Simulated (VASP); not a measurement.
Set up this calculation in VASP 6.6.1, as the native input.

- Task: single point
- Functional: PBE
- Potentials or basis: VASP PAW PBE potentials, release 64 (Ca_sv, F)
- Cutoff: 520 eV
- k mesh: 9 × 9 × 6
- Occupations: fermi-dirac, width 0.05 eV
- Spin: no spin polarisation
- Further INCAR settings: ALGO = Normal; EDIFF = 1e-07; NBANDS = 19

The structure of CaF2 lies in POSCAR:

```
CaF2
1.0
    3.5855300000      0.0000000000      0.0000000000
   -1.7927700000      3.1051600000      0.0000000000
    0.0000000000      0.0000000000      4.3060900000
Ca F
1 2
Direct
   -0.0079820000     -0.0055560000      0.0009240000
    0.3299970000      0.6494310000      0.7717810000
    0.6711340000      0.3464260000      0.2238370000
```

The cell was built by a generator and needn't be a form met in nature.

The cell isn't the ideal one: atoms moved at random, drawn with an rms of 0.05 Å.

One way to write it, as run:

INCAR

```
SYSTEM = CaF2
PREC = Accurate
ENCUT = 520
EDIFF = 1E-7
ISMEAR = -1
SIGMA = 0.05
LREAL = .False.
LASPH = .True.
NELM = 100
ALGO = Normal
ISIF = 2
LWAVE = .False.
LCHARG = .False.
GGA = PE
NBANDS = 19
```

KPOINTS

```
regular mesh
0
Gamma
  9 9 6
  0 0 0
```

Potentials or basis: VASP PAW PBE potentials, release 64 (Ca_sv, F).

Command:

```bash
$ cat potpaw_PBE.64/Ca_sv/POTCAR potpaw_PBE.64/F/POTCAR > POTCAR
$ mpirun -np 1 vasp_std > vasp.out
```

It gave:

```json
{
  "Pressure": "1.5 GPa",
  "Largest force": "0.327 eV/Å",
  "Band gap on the k mesh": "6.55 eV, direct"
}
```

Caveat: an odd mesh through Γ misses points on the zone boundary, where band edges often lie.

Run time: 3.5 min on 1 thread of AMD EPYC 7R43 64-Core Processor (Zen 3), on a shared host, peak memory 0.28 GiB.
